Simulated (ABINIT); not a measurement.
A run of ABINIT 10.8.3 (patched build) is set up as follows.

Contents of run.abi:

```
# Datasets
ndtset 3

# Pseudopotentials
pp_dirpath "./"
pseudos "Cu.upf, F.upf"

# Structure
acell 5.549543838 5.5495438466 8.952566007
rprim
     1.0000000000     0.0000000000     0.0000000000
    -0.5000000009     0.8660254032     0.0000000000
     0.0000000000     0.0000000000     1.0000000000
ntypat 2
znucl 29 9
natom 3
typat 1 2 2
xred
            0.0            0.0            0.0
            1/3            2/3   0.2520000000
            2/3            1/3   0.7480000000

# Plane-wave basis
ecut 46.0

# k points
ngkpt 12 12 8
nshiftk 1
shiftk 0.0 0.0 0.5
istwfk *1

# Exchange and correlation
ixc 1

# Bands and occupations
occopt 3
tsmear 0.05 eV

# SCF cycle
nstep 80

# Output
iomode 3
prteig 0
prtebands 0

# Dataset 1: ground state
nband1 21
tolvrs1 1.0e-12
prtden1 1
prtwf1 0
kptopt1 1

# Dataset 2: empty bands at fixed density
iscf2 -3
getden2 1
nband2 28
nbdbuf2 4
tolwfr2 1.0e-12
nstep2 120
prtden2 0
kptopt2 1

# Dataset 3: wave functions and velocity matrix elements in the full zone
optdriver3 8
wfk_task3 "wfk_optics_fullbz"
getwfk3 2
nband3 24
kptopt3 1
prtevk3 1
inclvkb3 2
```

The input optic.abi:

```
&FILES
 ddkfile_1 = 'runo_DS3_1_EVK.nc',
 ddkfile_2 = 'runo_DS3_2_EVK.nc',
 ddkfile_3 = 'runo_DS3_3_EVK.nc',
 wfkfile = 'runo_DS3_WFK.nc'
/
&PARAMETERS
 broadening = 0.007350,
 domega = 0.002,
 maxomega = 0.8,
 scissor = 0.000000,
 tolerance = 0.002
/
&COMPUTATIONS
 num_lin_comp = 2,
 lin_comp = 11,33,
 num_nonlin_comp = 0
/
```

Potentials or basis: PseudoDojo NC SR LDA v0.4.1 standard.

Run with:

```bash
$ abinit run.abi > log 2>&1
$ optic optic.abi > optic.log 2>&1
```

Problem. Estimate the pressure.

Solution. -9.7 GPa.

Problem. Estimate the largest force.

Solution. 1.481 eV/Å.

Dielectric function (mean over the directions given):
```tsv
energy (eV)	real part	imaginary part
0.33	3.53	5.14
0.98	3.39	2.38
1.63	2.76	0.60
2.29	4.07	0.70
2.94	3.76	2.59
3.70	1.44	2.13
4.35	1.61	1.01
5.01	1.80	0.89
5.66	2.29	0.65
6.31	2.43	0.93
7.08	2.36	1.11
7.73	2.40	1.32
8.38	2.28	1.27
9.03	2.21	1.49
9.69	2.18	1.41
10.45	1.73	1.66
11.10	1.65	1.84
11.76	1.46	1.56
12.41	1.61	1.61
13.06	1.36	1.75
13.82	1.30	1.66
14.48	0.90	1.41
15.13	1.18	1.41
15.78	1.09	1.32
16.44	1.24	1.51
17.20	0.86	1.84
17.85	0.35	1.67
18.50	0.32	1.22
19.16	0.42	0.95
19.92	0.59	0.94
```

Caveat: the intraband (Drude) term is left out; spectra need much finer meshes, so this one isn't converged; independent-particle spectra lack excitons; the run has no spin polarisation; forces of over 1 eV/Å show positions far from the minimum, so gaps and moduli don't describe the material at rest.

The ABINIT run behind this (3 atoms in its input) took 11 min on one thread of Arm Neoverse V2. The host was shared with other jobs, which can slow a run.
